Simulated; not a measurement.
**MgSe (PbO type): a single-point run**

Wanted: a converged single-point run for MgSe (PbO type), and a check of what comes out. The structure is shown as the input types it.

Method: DFT, r2SCAN, all-electron LAPW, scalar-relativistic.

### 1 The system as given

Symmetry: P4/nmm, No. 129, tetragonal system. Conventional cell: a = 5.188 Å, b = 5.188 Å, c = 5.096 Å, α = 90.00°, β = 90.00°, γ = 90.00°. Mg (site symmetry 4mm) has 4 Se at 2.59 Å as nearest neighbours. Around Se (site symmetry -4m2) lie 4 Mg at 2.59 Å.

Structure file:

```cif
data_structure
_symmetry_space_group_name_H-M 'P 1'
_symmetry_Int_Tables_number 1
_cell_length_a 5.1879
_cell_length_b 5.1879
_cell_length_c 5.0965
_cell_angle_alpha 90.000
_cell_angle_beta 90.000
_cell_angle_gamma 90.000
_cell_volume 137.17
loop_
_atom_site_label
_atom_site_type_symbol
_atom_site_fract_x
_atom_site_fract_y
_atom_site_fract_z
_atom_site_occupancy
Mg1 Mg 0.00000 0.50000 0.99937 1
Mg2 Mg 0.50000 0.00000 0.00063 1
Se1 Se 0.00000 0.00000 0.00000 1
Se2 Se 0.50000 0.50000 0.00000 1
```

### 2 Running it

input.yaml reads:

```yaml
crystal:
  lattice:
    - [5.1878747532, 0.0, 0.0]
    - [0.0, 5.1878747532, 0.0]
    - [0.0, 0.0, 5.0964562832]
  atoms:
    - { symbol: Mg, position: [0.0, 0.5, -0.000625502] }
    - { symbol: Mg, position: [0.5, 0.0, 1.000625502] }
    - { symbol: Se, position: [0.0, 0.0, 0.0] }
    - { symbol: Se, position: [0.5, 0.5, 0.0] }
kpoints:
  mp_grid: { grid: [8, 8, 6] }
  band_path:
    path:
      - [0.0, 0.0, 0.0]
      - [0.0, 0.5, 0.0]
      - [0.5, 0.5, 0.0]
      - [0.0, 0.0, 0.0]
      - [0.0, 0.0, 0.5]
      - [0.0, 0.5, 0.5]
      - [0.5, 0.5, 0.5]
      - [0.0, 0.0, 0.5]
      - [0.0, 0.5, 0.0]
    npoints: 14
scf:
  occupations: { method: fermi_dirac, width: 0.03 }
  mixing: { algorithm: anderson, beta: 0.001, ndim: 1 }
  max_iter: 50
hamiltonian:
  xc: r2scan
  pseudopotentials: { kind: all_electron, lapw: { basis_error: 0.001 } }
output:
  forces: true
  stress: true
  eigenvalues: true
  populations: true
```

Started as:

```
$ dft run input.yaml --threads 1 --pin off --max-ram 3072MiB --backend cpu --events-out ev --progress --plain --runs-dir out
```

**Question.** How will this run end, and is anything wrong with its input?

The run converged and reported no error. That alone doesn't make the input a sound one.

Look at the input: scf.mixing.algorithm is anderson; scf.mixing.beta is 0.001; scf.mixing.ndim is 1. The risk: mixing too weak. The residual crept for many cycles and then fell at once, which so weak a step can't do by itself: the program changed its mixing. Several mixing settings were changed at once, so this run can't tell how much each is to blame.

To check: delete scf.mixing.algorithm, scf.mixing.beta and scf.mixing.ndim (the default then holds).

Timing: of two timed runs behind this (inputs of 4 atoms), the shorter took 1.8 min of wall time and the longer 5 min, on one thread of Arm Neoverse V1. The hosts were shared with other jobs. The program was a development build.
